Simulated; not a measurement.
Theory: DFT PBE, scalar-relativistic, plane waves, PAW. All cells share a 420 eV cutoff and Γ-centred k meshes spaced at most about 0.3 Å⁻¹ (2π included). No spin polarisation.

These are static total energies at zero pressure.

Two relaxed structures of Mg₃CdTe₄:

A.

```
CELL_PARAMETERS angstrom
4.26807 0.00000 0.00000
-2.13403 3.69626 0.00000
0.00000 0.00000 13.85429
ATOMIC_POSITIONS crystal
Mg 0.00000 0.00000 0.00000
Mg 0.00000 0.00000 0.75221
Mg 0.00000 0.00000 0.24779
Cd 0.00000 0.00000 0.50000
Te 0.33333 0.66667 0.87641
Te 0.33333 0.66667 0.36979
Te 0.66667 0.33333 0.12359
Te 0.66667 0.33333 0.63021
```

B.

```
CELL_PARAMETERS angstrom
4.63180 0.00000 0.00000
0.00000 4.63180 0.00000
0.00000 0.00000 13.01950
ATOMIC_POSITIONS crystal
Mg 0.50000 0.50000 0.25217
Mg 0.00000 0.00000 0.50000
Mg 0.50000 0.50000 0.74783
Cd 0.00000 0.00000 0.00000
Te 0.50000 0.00000 0.37607
Te 0.00000 0.50000 0.62393
Te 0.50000 0.00000 0.87094
Te 0.00000 0.50000 0.12906
```

Question: Which would you expect to be lower, and how large is the difference?

Answer: B is lower, by 92 meV/atom. A has Mg and Cd ordered on nickel arsenide sites, space group P-3m1 (No. 164), 27.3 Å³/atom and a gap of 0.38 eV on its mesh; B has Mg and Cd ordered on zinc blende sites, space group P-4m2 (No. 115), 34.9 Å³/atom and a gap of 1.78 eV. Counting Te atoms around Cd and Mg (those within 1.25 times the shortest such distance or 1.15 times the sum of covalent radii), A has Mg 6, Cd 6 and B has Mg 4, Cd 4. The lower one is the more open, so pressure narrows the difference. In A, Mg on a site of symmetry -3m is surrounded by 6 Te at 3.00 Å and 2 Mg at 3.43 Å; Cd has 6 Te at 3.05 Å and 2 Mg at 3.49 Å; Te on its first site is surrounded by 6 Mg at 3.00–3.01 Å; 2 more sites not described. In B, around Mg on a site of symmetry 2mm lie 4 Te at 2.82 Å; Cd is surrounded by 4 Te at 2.86 Å; around Te on its first site lie 4 Mg at 2.82 Å; 2 more sites not described. Both come from invented guesses.

These runs have no spin–orbit coupling, which can matter for Te. Kohn–Sham gaps at this level usually fall short of measured ones. The missing spin–orbit coupling can work the other way here. Cells relaxed within their symmetry can be saddle points.
